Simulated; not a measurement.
The calculation used DFT PBE, scalar-relativistic, plane waves, PAW. All cells share a 420 eV cutoff and Γ-centred k meshes spaced about 0.3 Å⁻¹ or finer (0.25 for metals, 2π included). No spin polarisation in the final relaxations.

These are static total energies at zero pressure. All come from trial cells, and lower structures may exist.

Question: Which of these relaxed structures of ZnSnN2 is the lowest in energy?
A.

```cif
data_structure
_symmetry_space_group_name_H-M 'P3m1'
_symmetry_Int_Tables_number 156
_cell_length_a 3.2699
_cell_length_b 3.2699
_cell_length_c 5.4424
_cell_angle_alpha 90.000
_cell_angle_beta 90.000
_cell_angle_gamma 120.000
_cell_volume 50.39
loop_
_atom_site_label
_atom_site_type_symbol
_atom_site_symmetry_multiplicity
_atom_site_Wyckoff_symbol
_atom_site_fract_x
_atom_site_fract_y
_atom_site_fract_z
_atom_site_occupancy
Zn1 Zn 1 a 0.00000 0.00000 0.41567 1
Sn1 Sn 1 b 0.33333 0.66667 0.95895 1
N1 N 1 c 0.66667 0.33333 0.21771 1
N2 N 1 a 0.00000 0.00000 0.77367 1
```

B.

```cif
data_structure
_symmetry_space_group_name_H-M 'Pmc2_1'
_symmetry_Int_Tables_number 26
_cell_length_a 3.4069
_cell_length_b 5.8867
_cell_length_c 5.5366
_cell_angle_alpha 90.000
_cell_angle_beta 90.000
_cell_angle_gamma 90.000
_cell_volume 111.04
loop_
_atom_site_label
_atom_site_type_symbol
_atom_site_symmetry_multiplicity
_atom_site_Wyckoff_symbol
_atom_site_fract_x
_atom_site_fract_y
_atom_site_fract_z
_atom_site_occupancy
Zn1 Zn 2 a 0.00000 0.16796 0.49851 1
Sn1 Sn 2 b 0.50000 0.32847 0.99990 1
N1 N 2 a 0.00000 0.16077 0.87296 1
N2 N 2 b 0.50000 0.33362 0.37863 1
```

Answer: B. It has Zn and Sn ordered on wurtzite sites, space group Pmc2_1 (No. 26); the next, A, with space group P3m1 (No. 156), lies 142 meV/atom higher. Counting N atoms around Sn and Zn (those within 1.25 times the shortest such distance or 1.15 times the sum of covalent radii; a plus sign parts nearer from farther groups), the lowest has Zn 4, Sn 4 and the next has Zn 1+3, Sn 3+3. Even the lowest lies +0.07 eV/atom against the elements.

With atoms moved at random, Pmc2_1 came back. Without a clear test, and held by symmetry: P3m1.

Some candidate types were left out of the draw beforehand, so a known form may be missing.

Time and hardware: 4 of the runs behind this (PBE cell relaxation; inputs of 4 to 8 atoms) needed 25 s to 3.3 min of wall time each, on one thread of Intel Xeon Platinum 8259CL (Skylake/Cascade Lake). Launch command: `dft run input.yaml --threads 1 --pin off --max-ram 2560MiB --backend cpu --events-out ev --progress --plain --runs-dir out`. The hosts were shared with other jobs. The program was a development build.
